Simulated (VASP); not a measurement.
# LiH: self-consistent run

LiH, I4mm (no. 107), 2 atoms in the cell. R2SCAN; PAW potentials Li_sv, H (PBE set).

The cell is changed on purpose: last atom moved by 0.05 Å along z, cell strained by +1.0% along z.

What the run is for: stress.

## Input

INCAR:
```
METAGGA = R2SCAN
ISMEAR = 0
SIGMA = 0.03
LWAVE = False
LCHARG = False
ISIF = 2
PREC = Accurate
LASPH = True
LREAL = False
ALGO = Normal
EDIFF = 1E-6
NELM = 120
GGA_COMPAT = False
ENCUT = 1050
EFERMI = MIDGAP
LMIXTAU = True
NBANDS = 22
```

KPOINTS:
```
Automatic mesh
0
Gamma
  18 18 18
  0 0 0
```

POSCAR:
```
LiH
1.0
    0.0000000000      2.0367500000      2.0571175000
    2.0367500000      0.0000000000      2.0571175000
    2.0367500000      2.0367500000      0.0000000000
Li H
1 1
Direct
    0.0000000000      0.0000000000      0.0000000000
    0.5122744600      0.5122744600      0.4877255400
```

Commands:
```
cat potpaw_PBE.64/Li_sv/POTCAR potpaw_PBE.64/H/POTCAR > POTCAR
mpirun -np 1 vasp_std > vasp.out
```

## Result

- Pressure (GPa): -2.10
- Gap on the mesh (eV): 3.521
- Fermi level (eV): 1.333

Levels at the zone centre (eV from the valence top there):

| 1 | 2 | 3 |
|---|---|---|
| -40.539 | 0.000 | 22.015 |

The largest force is 0.047 eV/A.

VASP 6.6.1 took 704 s on 1 core (Intel Xeon 6975P-C (Granite Rapids)), a shared host.
